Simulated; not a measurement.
Yb vacancy in YbIn5Co, calculated

Computed with a plane-wave PAW code (scalar-relativistic, PAW set soft_2): PBEsol, no spin polarisation, 420 eV cutoff, k-mesh 4×3×4.

The relaxed host crystal (no gap at this level of theory):

```cif
data_structure
_symmetry_space_group_name_H-M 'P 1'
_symmetry_Int_Tables_number 1
_cell_length_a 4.4973
_cell_length_b 4.4973
_cell_length_c 7.3896
_cell_angle_alpha 90.000
_cell_angle_beta 90.000
_cell_angle_gamma 90.000
_cell_volume 149.46
loop_
_atom_site_label
_atom_site_type_symbol
_atom_site_fract_x
_atom_site_fract_y
_atom_site_fract_z
_atom_site_occupancy
Yb1 Yb 0.00000 0.00000 0.00000 1
Co1 Co 0.00000 0.00000 0.50000 1
In1 In 0.50000 0.50000 0.00000 1
In2 In 0.00000 0.50000 0.30499 1
In3 In 0.00000 0.50000 0.69501 1
In4 In 0.50000 0.00000 0.69501 1
In5 In 0.50000 0.00000 0.30499 1
```

Supercell of 21 atoms, rows of the matrix [[-1,1,0],[0,0,-1],[-1,-2,0]] times the cell vectors; Yb vacancy at (0.000, 0.000, 0.000) in fractions of the cell above. Atoms are relaxed at the host's cell. The cell loses 1 of its 3 Yb, so this is a heavily defective crystal.

Problem. How does the lattice relax around the defect?

Solution. Nearest atoms to the empty Yb site: in the perfect crystal In 3.18 Å, In 3.18 Å, In 3.18 Å, In 3.18 Å, In 3.18 Å, In 3.18 Å, In 3.18 Å, In 3.18 Å; relaxed In 3.06 Å, In 3.06 Å, In 3.14 Å, In 3.14 Å, In 3.14 Å, In 3.14 Å, In 3.14 Å, In 3.14 Å.

| charge | gap of the cell on the mesh (eV) |
| --- | --- |
| 0 | 0.00 |

Formation energy of the neutral defect: 2.35 eV, taking atoms from and to the elements' standard states (no corrections for gases), so it belongs to those chemical potentials alone.

Caveats: 4f shell without a U, which puts 4f levels too near the Fermi level; a metal with Cr, Mn, Fe, Co or Ni was run without spin, and may be magnetic; small supercell, so energies and levels can be off by tenths of an eV; the atoms kept the symmetry of the start, so a distorted state could lie lower.

Wall times, where recorded: PBEsol single point (21 atoms), 15 s; PBEsol cell relaxation (7 atoms), 28 s; PBEsol relaxation (20 atoms), 82 s. They ran on 8 threads of Arm Neoverse V2. Launch command: `dft run input.yaml --threads 8 --pin off --max-ram 14336MiB --backend cpu --events-out ev --progress --plain --runs-dir out`. This isn't a like-for-like benchmark. The machines were shared, so the times are rough. The program was a development build.
